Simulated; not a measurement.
## KCSN: ³⁹K NMR of the central transition

Cell: a structure deposited in the COD whose atoms were relaxed with PBE, the cell held.

Space group Pbcm (No. 57); a = 6.6600, b = 6.6350, c = 7.5800 Å.

```csv
site,Wyckoff,site symmetry,x,y,z
K,4c,2..,0.1985,0.7500,0.0000
C,4d,..m,0.2318,0.2881,0.7500
S,4d,..m,0.3998,0.1084,0.7500
N,4d,..m,0.1092,0.4184,0.7500
```

One atom of each set is listed.

All values are calculated (DFT, r2SCAN, plane waves and PAW, scalar-relativistic, 500 eV cutoff, Γ-centred 4×4×4 k-points, Fermi–Dirac smearing 0.02 eV), not measured.

³⁹K has I = 3/2 and Q = 60.30 mb (Pyykkö 2018); at 18.8 T its Larmor frequency is ν₀ = 37.4 MHz. Only the quadrupole interaction is simulated: positions count from each site's isotropic chemical shift, and J coupling is left out, as are shift anisotropy and dipolar coupling, which fast spinning averages.

(1) Simulate the second-order pattern (fast magic-angle spinning, Gaussian broadening 0.03 kHz) of site K (4 N at 2.96–3.01 Å, 4 S at 3.32–3.41 Å; also 2 K at 3.79 Å).

Results:

(1) The calculation gives C_Q = -0.633 MHz and η = 0.13, so ν_Q = 0.316 MHz and the centre of gravity lies at -7.19 ppm (-0.269 kHz).

offset (kHz), height and a bar:
```
  -0.6996          0 
  -0.6782          2 #
  -0.6568          5 ##
  -0.6354          6 ##
  -0.6140          7 ##
  -0.5926          7 ##
  -0.5712          7 ##
  -0.5499          7 ##
  -0.5285          8 ##
  -0.5071          8 ##
  -0.4857          8 ##
  -0.4643         11 ###
  -0.4429         32 ##########
  -0.4215         64 ###################
  -0.4001         84 #########################
  -0.3787         71 #####################
  -0.3573         57 #################
  -0.3360         52 ###############
  -0.3146         49 ###############
  -0.2932         47 ##############
  -0.2718         47 ##############
  -0.2504         48 ##############
  -0.2290         49 ###############
  -0.2076         52 ################
  -0.1862         56 #################
  -0.1648         64 ###################
  -0.1434         81 ########################
  -0.1220        100 ##############################
  -0.1007         84 #########################
  -0.0793         48 ##############
  -0.0579         10 ###
  -0.0365          0
```

The largest force is 0.8 eV/Å, so the atoms aren't at the calculated equilibrium and relaxing them would move these values. The database positions were far from equilibrium, so the relaxed structure may not be the compound's real one.

The run behind this (16 atoms in its input) took 2.1 min on one thread of Intel Xeon Platinum 8488C (Sapphire Rapids). Command: `dft run input.yaml --threads 1 --pin off --max-ram 2560MiB --backend cpu --events-out ev --progress --plain --runs-dir out`. The host was shared with other jobs. The program was a development build.
